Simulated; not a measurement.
The elements of this relaxed trial crystal are hidden behind letters.

```
lattice vectors (Å)
   2.2456    1.2965    3.8453
  -2.2456    1.2965    3.8453
   0.0000   -2.5930    3.8453
fractional positions
X 0.5427 0.9573 0.2500
X 0.2500 0.5427 0.9573
X 0.9573 0.2500 0.5427
X 0.0427 0.7500 0.4573
X 0.7500 0.4573 0.0427
X 0.4573 0.0427 0.7500
Z 0.8628 0.8628 0.8628
Z 0.6372 0.6372 0.6372
Z 0.3628 0.3628 0.3628
Z 0.1372 0.1372 0.1372
```

Method: DFT PBE, scalar-relativistic, plane waves, PAW. Settings of the last relaxation (10-atom cell): 420 eV, 6×6×6 k points, Gaussian smearing of 0.02 eV, no spin polarisation.

* Space group: R-3c (No. 167)
* Conventional cell: a = 4.491 Å, c = 11.536 Å
* Volume per atom: 6.72 Å³
* Density: 2.72 g/cm³
* Formation energy: −0.842 eV/atom
* Gap on the 6×6×6 mesh of the 10-atom cell: 4.27 eV

Energies are uncorrected and count from the elements' standard states at the same level.

Problem. X is an s-block element of period 2 and Z is a p-block element of period 2. Which elements are they?

Solution. X = Be, Z = N, so the formula is Be3N2, here in the anti-corundum type. Density times volume gives a mean mass of 2.72 × 6.72/1.6605 = 11.0 u per atom, and this set has 11.0 u. Among the elements that the hints allow, noble gases aside, only these give it. Be has 2 N at 1.71 Å and 2 N at 1.85 Å; around N lie 3 Be at 1.71 Å and 3 Be at 1.85 Å.

Kohn–Sham gaps at this level usually fall short of measured ones. A structure relaxed within its symmetry needn't be a true minimum.

Wall time of the runs with 10 atoms in the input, where recorded: PBE single point, 3.1 s; PBE cell relaxation (2 runs), 12 to 40 s each. They ran on one thread of Arm Neoverse V1. Launch command: `dft run input.yaml --threads 1 --pin off --max-ram 2560MiB --backend cpu --events-out ev --progress --plain --runs-dir out`. This isn't a like-for-like benchmark. The hosts were shared, so the times are rough. The program was a development build.
